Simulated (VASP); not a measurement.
A run of VASP 6.6.1 is set up as follows.

The input INCAR:

```
SYSTEM = MoHSeS
ALGO = Fast
DIPOL = 0.5 0.5 0.339
EDIFF = 1E-6
ENCUT = 520
GGA = PE
IDIPOL = 3
ISIF = 2
ISMEAR = 0
ISPIN = 2
IVDW = 12
LASPH = .TRUE.
LCHARG = .TRUE.
LDIPOL = .TRUE.
LELF = .TRUE.
LMAXMIX = 4
LORBIT = 11
LREAL = .FALSE.
LVACPOTAV = .TRUE.
LVHAR = .TRUE.
LWAVE = .FALSE.
MAGMOM = 0 0 0 1
NBANDS = 26
NELM = 150
PREC = Accurate
SIGMA = 0.1
```

The input KPOINTS:

```
k-points
0
G
  9 9 1
  0 0 0
```

File POSCAR:

```
MoHSeS
1.0
    3.1742275654      0.0000000000      0.0000000000
   -1.5871137827      2.7489617091      0.0000000000
    0.0000000000      0.0000000000     18.8593381646
Mo S Se H
1 1 1 1
Direct
    0.0000000000      0.0000000000      0.3074725839
    0.3333333333      0.6666666667      0.3902225041
    0.6666666667      0.3333333334      0.2120965203
    0.6666666667      0.8333333334      0.4465331106
```

Potentials or basis: VASP PAW PBE potentials, release 64 (Mo_sv, S, Se, H).

The run is started by

```console
$ cat potpaw_PBE.64/Mo_sv/POTCAR potpaw_PBE.64/S/POTCAR potpaw_PBE.64/Se/POTCAR potpaw_PBE.64/H/POTCAR > POTCAR
$ mpirun -np 1 vasp_std > vasp.out
```

Predict the largest force.

1.438 eV/Å.

Estimate the net moment.

0.00 μB per cell.

Forces in eV/Å, atoms in the order of the input:
```
Mo   0.116  0.067 -1.432
S    0.160  0.092  1.122
Se   0.140  0.081  0.356
H   -0.416 -0.240 -0.047
```

The PBE+D3(BJ) single point behind this (4 atoms in its input) took 4.7 min (wall time) on one MPI rank of Intel Xeon Platinum 8559C (Emerald Rapids). The host was shared, so the time is rough.
